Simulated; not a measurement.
The system is MgSe.

```
Mg Se
1.0
     3.05410    0.00000    0.00000
     0.00000    3.11211    0.00000
     0.00000    0.00000    4.87711
Mg Se
1 1
Cartesian
  0.0000 0.0000 0.0000
  0.0000 1.5561 2.4386
```

The cell was built by a generator and needn't be a form met in nature.

Program: an electronic-structure code. Alike in all runs: task single point; potentials or basis built-in PAW; cell as given; smearing fermi-dirac 0.05 eV; the mesh is coarse, so values aren't converged. Hardware: 1 × NVIDIA H100 80GB HBM3 with 2 threads of AMD EPYC 7R13 Processor (Zen 3) (shared host).

Order these runs on this cell by their wall time, lowest first.
A. level B3LYP; spin off; k mesh 5 × 5 × 3; cutoff (eV) 420
B. level r2SCAN50; spin off; k mesh 5 × 5 × 3; cutoff (eV) 500
C. level HSE06; spin SOC, no magnetisation; k mesh 4 × 4 × 3; cutoff (eV) 420

A (6.5 s), B (13 s), C (35 s).

Caveats: all runs use coarse meshes.
